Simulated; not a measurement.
An input:

```yaml
crystal:
  lattice:
    - [-1.4917693513, 1.4917693513, 1.4917693513]
    - [1.4917693513, -1.4917693513, 1.4917693513]
    - [1.4917693513, 1.4917693513, -1.4917693513]
  atoms:
    - { symbol: V, position: [0.0, 0.0, 0.0] }
hamiltonian:
  xc: r2scan
  pseudopotentials:
    kind: paw
    paw:
      V: "pseudopotentials/V.paw"
basis:
  ecutwfc: 500
  fft_grid_basis: typed
kpoints:
  mp_grid: { grid: [15, 15, 15], shift: [0, 0, 0] }
magnetization:
  spin_polarized: false
scf:
  occupations: { method: fermi_dirac, width: 0.3 }
  lower_state_search: "off"
output:
  stress: true
```

Terminal output

```
Engine: dft, aarch64-unknown-linux-gnu
Pseudopotentials: kind: paw
Pseudopotential: V, paw, valence charge 13, recommended cutoff 500 eV (meta_gga) 
Functional definition: r2SCAN
  parameter k0 = 0.174
  parameter k1 = 0.065
  parameter a1 = 4.9479
  exchange = r2scan_x(k0 = k0, k1 = k1, a1 = a1)
  correlation = r2scan_c
Crystal: 1 atoms, lattice volume = 13.279 Å³
Basis set: ecut = 500 eV, 321 PW (Γ), exchange–correlation on 80×80×80 points (64 copies of the dense FFT grid, shifted against one another)
Bands: 11, of which v1, the nominal top of the filled ones, is band 7 counted from 1 (6 counted from 0)
Symmetry: 48 space group operations
Space group: Im-3m (ITA 229), of the structure as read, at distance tolerance 2.4e-5 Å
k-points: 120 of 3375
Non-local potential: V, projectors of the file, l = 0: 3, l = 1: 2, l = 2: 3, l = 3: 1
PAW form: soft (Blöchl's): semilocal exchange-correlation on the pseudo side does not see the compensation charge
PAW frozen core: V, regenerated for the run's functional (the file was generated under x = pbe(κ = 0.804, μ = 0.2195149727645171), c = pbe(β = 0.06672455060314922))
PAW one-centre angular grid: V, 590 points (default); XC on 160 Gauss nodes
Initial density: superposition of atomic densities (neutral atoms: chi_scale 0, normalization atom), corrected by the library's trained network
Initial wavefunctions: pseudopotential atomic-orbital guess
Functional: x = r2scan, c = r2scan; τ floored in thin density (d = 2e-4 eV/Å³)
SCF iter   1: F=-2917.264909 eV  HF=-2917.252146 eV  |F-HF|=1.28e-2  |Δ(HF+E_count)|=         —  Δρ=1.53e-2  dr2=2.26e-2  dr2_τ=2.08e-2  ethr=1.77e-3  ⟨swp⟩=4.3  Hψ=6640  notcnv=0
SCF iter   2: F=-2917.279279 eV  HF=-2917.282115 eV  |F-HF|=2.84e-3  |Δ(HF+E_count)|=   3.00e-2  Δρ=7.11e-3  dr2=4.64e-3  dr2_τ=3.72e-4  ethr=1.74e-4  ⟨swp⟩=2.4  Hψ=3288  notcnv=0
SCF iter   3: F=-2917.281477 eV  HF=-2917.281092 eV  |F-HF|=3.85e-4  |Δ(HF+E_count)|=   1.02e-3  Δρ=2.18e-3  dr2=2.21e-4  dr2_τ=5.66e-5  ethr=3.57e-5  ⟨swp⟩=2.9  Hψ=2153  notcnv=0
SCF iter   4: F=-2917.281515 eV  HF=-2917.281502 eV  |F-HF|=1.29e-5  |Δ(HF+E_count)|=   4.10e-4  Δρ=3.13e-4  dr2=4.95e-6  dr2_τ=1.44e-6  ethr=1.70e-6  ⟨swp⟩=2.6  Hψ=2143  notcnv=0
SCF iter   5: F=-2917.281517 eV  HF=-2917.281516 eV  |F-HF|=3.78e-7  |Δ(HF+E_count)|=   1.38e-5  Δρ=7.12e-5  dr2=2.50e-7  dr2_τ=2.60e-8  ethr=3.80e-8  ⟨swp⟩=2.8  Hψ=2150  notcnv=0
SCF iter   6: F=-2917.281517 eV  HF=-2917.281517 eV  |F-HF|=1.84e-9  |Δ(HF+E_count)|=   4.45e-7  Δρ=8.84e-6  dr2=7.20e-9  dr2_τ=2.68e-10  ethr=7.69e-10  ⟨swp⟩=4.0  Hψ=3815  notcnv=0
SCF 1 converged in 6 iterations: F = -2917.281517 eV  dr2 = 7.20e-9
SCF converged after 6 iterations
Free energy (F): -2917.281517 eV
Harris-Foulkes:  -2917.281517 eV  (|F-HF|=1.84e-9)
Internal energy: -2916.887811 eV  (E = F + TS)
E sigma→0 (E₀):  -2917.084664 eV
Entropy (-TS):   -0.393706 eV (-393.706 meV/atom)
Fermi energy:    16.867470 eV
--- Per-component energies (eV) ---
  E_band       = -155.717754
  E_kinetic    = 336.896501
  E_local      = -881.221000  (includes V_loc(G=0)·N_el)
  E_nonlocal   = -45.571044
  E_hartree    = 405.559584
  E_xc         = -126.790346
  E_vxc        = -184.612645  (∫ρ·V_xc dr)
  E_paw        = -1121.315299  (= ΣΔE_a)
  E_vpaw       = -204.698112  (= ΣTr[D̂ρ^β])
  E_aug_tail   = 0.000167  (compensation charges beyond the density's cutoff)
  E_vtau       = 12.372614  (kinetic-family band-sum trace: ∫τ·v_τ [+ j·A + Jᵃ·Aᵃ] dr)
  E_ewald      = -1484.180593
  E_core_change = -0.265781  (= ΣΔE_core)
  E_smearing   = -0.393706  (= −TS)
  E_closure    = 0.000000  (closes the sum)
  Σ components = -2917.281517   (vs F -2917.281517, Δ=0.00e0)
--- Stress (GPa, compression-positive) ---
        2.417658       0.000000       0.000000
        0.000000       2.417658      -0.000000
        0.000000      -0.000000       2.417658
  P = ⅓ Tr σ = 2.4177 GPa (24.177 kbar)
```

Command:

```sh
dft run input.yaml --threads 2 --pin off --max-ram 5120MiB --backend cpu --events-out ev --progress --plain --runs-dir out
```

On 2 threads of Arm Neoverse V2 (shared host) this took about 1.2 s of wall time and 2.2 s of CPU time, with 0.31 GiB at the peak.
